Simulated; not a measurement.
# Bands of Sb

```
Sb
1.0
    -1.89592    1.89592    1.89592
     1.89592   -1.89592    1.89592
     1.89592    1.89592   -1.89592
Sb
1
Direct
  0.00000 0.00000 0.00000
```

The conventional cell has a = 3.792 Å, b = 3.792 Å, c = 3.792 Å, α = 90.00°, β = 90.00°, γ = 90.00°. Sb (atom 1) is surrounded by 8 Sb at 3.28 Å.

The structure comes from a relaxation in the same program, started in the bcc type, and has space group Im-3m. Whether it is a known phase or the ground state wasn't checked.

No spin–orbit coupling, which matters for the heavy atoms here.

Level of theory: DFT, r2SCAN, all-electron LAPW, scalar-relativistic.

Settings: a Γ-centred 17×17×17 k mesh, Fermi–Dirac smearing of 0.05 eV, basis error target 0.5 meV/atom, no spin polarisation.

Points in fractions of the reciprocal vectors of this cell: Γ (0, 0, 0), H (0.5, -0.5, 0.5), N (0, 0, 0.5), P (0.25, 0.25, 0.25). The path joins them by straight lines in the order Γ–H–N–Γ–P–H–P–N; legs that retrace an earlier one aren't tabulated. Energies are in eV from the Fermi level.

Q: Is there a gap?

A: none: with an odd electron count and no spin polarisation the bands can't all be full, a metal in this set-up (spin order or a larger cell could open a gap).

Q: List the levels between -14 and 3 eV at the symmetry points.

A: 
Γ: -13.37
H: -5.68, -2.20 (×3)
N: -9.13, -5.82, 1.64
P: -8.11, -2.86 (×3)

Time and hardware: the run behind this took 16 s of wall time on one thread (processor not recorded). Command: `dft run input.yaml --threads 1 --pin off --max-ram 2048MiB --backend cpu --events-out ev --progress --plain --runs-dir out`. The program was a development build.
